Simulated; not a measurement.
input.yaml

```yaml
crystal:
  lattice:
    - [2.9675241045, 0.0, 0.0]
    - [0.0, 2.9675241045, 0.0]
    - [0.0, 0.0, 2.9675241045]
  atoms:
    - { symbol: Sc, position: [0.0, 0.0, 0.0] }
hamiltonian:
  xc: revpbe
  pseudopotentials:
    kind: paw
    paw:
      Sc: "pseudopotentials/Sc.paw"
basis:
  ecutwfc: 420
  fft_grid_basis: typed
kpoints:
  mp_grid: { grid: [12, 12, 12], shift: [0, 0, 0] }
magnetization:
  spin_polarized: false
scf:
  occupations: { method: fermi_dirac, width: 0.1 }
  lower_state_search: "off"
output:
  stress: true
```

Terminal output

```
Engine: dft, aarch64-unknown-linux-gnu
Pseudopotentials: kind: paw
Pseudopotential: Sc, paw, valence charge 11, recommended cutoff 420 eV (normal) 
Functional definition: revPBE
  parameter kappa = 1.245
  parameter beta = 0.06672455060314922
  exchange = pbe_x(kappa = kappa, mu = beta*pi^2/3)
  correlation = pbe_c(beta = beta)
Crystal: 1 atoms, lattice volume = 26.133 Å³
Basis set: ecut = 420 eV, 485 PW (Γ)
Bands: 10, of which v1, the nominal top of the filled ones, is band 6 counted from 1 (5 counted from 0)
Symmetry: 48 space group operations
Space group: Pm-3m (ITA 221), of the structure as read, at distance tolerance 3.0e-5 Å
k-points: 84 of 1728
Non-local potential: Sc, projectors of the file, l = 0: 3, l = 1: 2, l = 2: 3, l = 3: 1
PAW form: soft (Blöchl's): semilocal exchange-correlation on the pseudo side does not see the compensation charge
PAW frozen core: Sc, regenerated for the run's functional, and the local potential with it (the file was generated under x = pbe(κ = 0.804, μ = 0.2195149727645171), c = pbe(β = 0.06672455060314922))
PAW one-centre angular grid: Sc, 590 points (default); XC on 64 Gauss nodes
Initial density: superposition of atomic densities (neutral atoms: chi_scale 0, normalization atom), corrected by the library's trained network
Initial wavefunctions: pseudopotential atomic-orbital guess
Functional: x = revpbe(κ = 1.245, μ = 0.2195149727645171), c = pbe(β = 0.06672455060314922)
SCF iter   1: F=—  HF=-2138.189741 eV  |F-HF|=—  |Δ(HF+E_count)|=         —  Δρ=5.74e-3  dr2=8.13e-3  ethr=1.77e-3  ⟨swp⟩=4.2  Hψ=4507  notcnv=0
SCF iter   2: F=—  HF=-2138.188234 eV  |F-HF|=—  |Δ(HF+E_count)|=   1.51e-3  Δρ=2.93e-3  dr2=1.92e-3  ethr=7.39e-5  ⟨swp⟩=1.3  Hψ=1547  notcnv=0
SCF iter   3: F=—  HF=-2138.188015 eV  |F-HF|=—  |Δ(HF+E_count)|=   2.19e-4  Δρ=4.52e-4  dr2=4.05e-5  ethr=1.75e-5  ⟨swp⟩=2.0  Hψ=985  notcnv=0
SCF iter   4: F=—  HF=-2138.188028 eV  |F-HF|=—  |Δ(HF+E_count)|=   1.38e-5  Δρ=7.00e-5  dr2=1.39e-6  ethr=3.69e-7  ⟨swp⟩=2.0  Hψ=1012  notcnv=0
iter 5 did not close the SCF: its close was put off for the readings that it lacked (scf_convergence_deferred on its scf_iter line)
SCF iter   5: F=-2138.188029 eV  HF=-2138.188029 eV  |F-HF|=3.68e-8  |Δ(HF+E_count)|=   2.89e-7  Δρ=1.61e-5  dr2=6.00e-8  ethr=1.27e-8  ⟨swp⟩=3.0  Hψ=1461  notcnv=0
SCF iter   6: F=-2138.188029 eV  HF=-2138.188029 eV  |F-HF|=8.81e-10  |Δ(HF+E_count)|=   1.01e-8  Δρ=2.18e-6  dr2=1.33e-9  ethr=5.46e-10  ⟨swp⟩=2.0  Hψ=2775  notcnv=0
SCF 1 converged in 6 iterations: F = -2138.188029 eV  dr2 = 1.33e-9
SCF converged after 6 iterations
Free energy (F): -2138.188029 eV
Harris-Foulkes:  -2138.188029 eV  (|F-HF|=8.81e-10)
Internal energy: -2138.099174 eV  (E = F + TS)
E sigma→0 (E₀):  -2138.143601 eV
Entropy (-TS):   -0.088855 eV (-88.855 meV/atom)
Fermi energy:    8.816608 eV
--- Per-component energies (eV) ---
  E_band       = -176.428347
  E_kinetic    = 260.936923
  E_local      = -898.142785  (includes V_loc(G=0)·N_el)
  E_nonlocal   = 84.315229
  E_hartree    = 310.850526
  E_xc         = -104.016189
  E_vxc        = -128.430655  (∫ρ·V_xc dr)
  E_paw        = -959.057227  (= ΣΔE_a)
  E_vpaw       = -116.806919  (= ΣTr[D̂ρ^β])
  E_aug_tail   = 0.000011  (compensation charges beyond the density's cutoff)
  E_ewald      = -832.947811
  E_core_change = -0.037851  (= ΣΔE_core)
  E_smearing   = -0.088855  (= −TS)
  E_closure    = -0.000000  (closes the sum)
  Σ components = -2138.188029   (vs F -2138.188029, Δ=0.00e0)
--- Stress (GPa, compression-positive) ---
        1.447380      -0.000000       0.000000
       -0.000000       1.447380       0.000000
       -0.000000       0.000000       1.447380
  P = ⅓ Tr σ = 1.4474 GPa (14.474 kbar)
```

Cost: the revPBE equation of state behind this took 0.74 s on 2 threads (processor not recorded). The program was a development build.
